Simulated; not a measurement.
Input

```yaml
crystal:
  lattice:
    - [0.0, 3.0191365063, 3.0191365063]
    - [3.0191365063, 0.0, 3.0191365063]
    - [3.0191365063, 3.0191365063, 0.0]
  atoms:
    - { symbol: Sr, position: [0.0, 0.0, 0.0] }
hamiltonian:
  xc: pbe
  pseudopotentials:
    kind: paw
    paw:
      Sr: "pseudopotentials/Sr.paw"
basis:
  ecutwfc: 420
  fft_grid_basis: typed
kpoints:
  mp_grid: { grid: [15, 15, 15], shift: [0, 0, 0] }
magnetization:
  spin_polarized: false
scf:
  occupations: { method: fermi_dirac, width: 0.1 }
```

and its output:

```
Engine: dft, x86_64-unknown-linux-gnu
Pseudopotentials: kind: paw
Pseudopotential: Sr, paw, valence charge 10, recommended cutoff 420 eV (normal) 
Functional definition: PBE
  parameter kappa = 0.804
  parameter beta = 0.06672455060314922
  exchange = pbe_x(kappa = kappa, mu = beta*pi^2/3)
  correlation = pbe_c(beta = beta)
Crystal: 1 atoms, lattice volume = 55.040 Å³
Basis set: ecut = 420 eV, 1067 PW (Γ)
Bands: 9, of which v1, the nominal top of the filled ones, is band 5 counted from 1 (4 counted from 0)
Symmetry: 48 space group operations
Space group: Fm-3m (ITA 225), of the structure as read, at distance tolerance 3.8e-5 Å
k-points: 120 of 3375
Non-local potential: Sr, projectors of the file, l = 0: 3, l = 1: 2, l = 2: 2
PAW form: soft (Blöchl's): semilocal exchange-correlation on the pseudo side does not see the compensation charge
PAW one-centre angular grid: Sr, 110 points (default); XC on 64 Gauss nodes
Initial density: superposition of atomic densities (neutral atoms: chi_scale 0, normalization atom), corrected by the library's trained network
Initial wavefunctions: pseudopotential atomic-orbital guess
Functional: x = pbe(κ = 0.804, μ = 0.2195149727645171), c = pbe(β = 0.06672455060314922)
SCF iter   1: F=—  HF=-3544.242137 eV  |F-HF|=—  |Δ(HF+E_count)|=         —  Δρ=8.00e-4  dr2=5.31e-4  ethr=1.77e-3  ⟨swp⟩=6.6  Hψ=9411  notcnv=0
SCF iter   2: F=—  HF=-3544.242756 eV  |F-HF|=—  |Δ(HF+E_count)|=   6.19e-4  Δρ=4.92e-4  dr2=2.60e-4  ethr=5.31e-6  ⟨swp⟩=2.9  Hψ=2932  notcnv=0
SCF iter   3: F=—  HF=-3544.242795 eV  |F-HF|=—  |Δ(HF+E_count)|=   3.89e-5  Δρ=1.91e-4  dr2=2.85e-5  ethr=2.60e-6  ⟨swp⟩=1.0  Hψ=1080  notcnv=0
SCF iter   4: F=—  HF=-3544.242784 eV  |F-HF|=—  |Δ(HF+E_count)|=   1.02e-5  Δρ=1.00e-4  dr2=2.63e-6  ethr=2.85e-7  ⟨swp⟩=2.4  Hψ=1633  notcnv=0
SCF iter   5: F=—  HF=-3544.242785 eV  |F-HF|=—  |Δ(HF+E_count)|=   2.77e-7  Δρ=2.77e-5  dr2=1.70e-7  ethr=2.63e-8  ⟨swp⟩=3.0  Hψ=1860  notcnv=0
SCF iter   6: F=-3544.242785 eV  HF=-3544.242785 eV  |F-HF|=5.56e-9  |Δ(HF+E_count)|=   5.13e-8  Δρ=6.53e-6  dr2=1.13e-8  ethr=1.00e-9  ⟨swp⟩=2.0  Hψ=2152  notcnv=0
SCF 1 converged in 6 iterations: F = -3544.242785 eV  dr2 = 1.13e-8
SCF converged after 6 iterations
Free energy (F): -3544.242785 eV
Harris-Foulkes:  -3544.242785 eV  (|F-HF|=5.56e-9)
Internal energy: -3544.200049 eV  (E = F + TS)
E sigma→0 (E₀):  -3544.221417 eV
Entropy (-TS):   -0.042736 eV (-42.736 meV/atom)
Fermi energy:    5.044983 eV
--- Per-component energies (eV) ---
  E_band       = -136.326157
  E_kinetic    = 241.478143
  E_local      = -771.099346  (includes V_loc(G=0)·N_el)
  E_nonlocal   = 202.845612
  E_hartree    = 195.212062
  E_xc         = -171.238587
  E_vxc        = -159.261945  (∫ρ·V_xc dr)
  E_paw        = -2694.715228  (= ΣΔE_a)
  E_vpaw       = -40.710780  (= ΣTr[D̂ρ^β])
  E_aug_tail   = -0.000001  (compensation charges beyond the density's cutoff)
  E_ewald      = -546.682705
  E_smearing   = -0.042736  (= −TS)
  E_closure    = 0.000000  (closes the sum)
  Σ components = -3544.242785   (vs F -3544.242785, Δ=0.00e0)
```

Timing: the run behind this took 2.9 s on one thread (processor not recorded). The program was a development build.
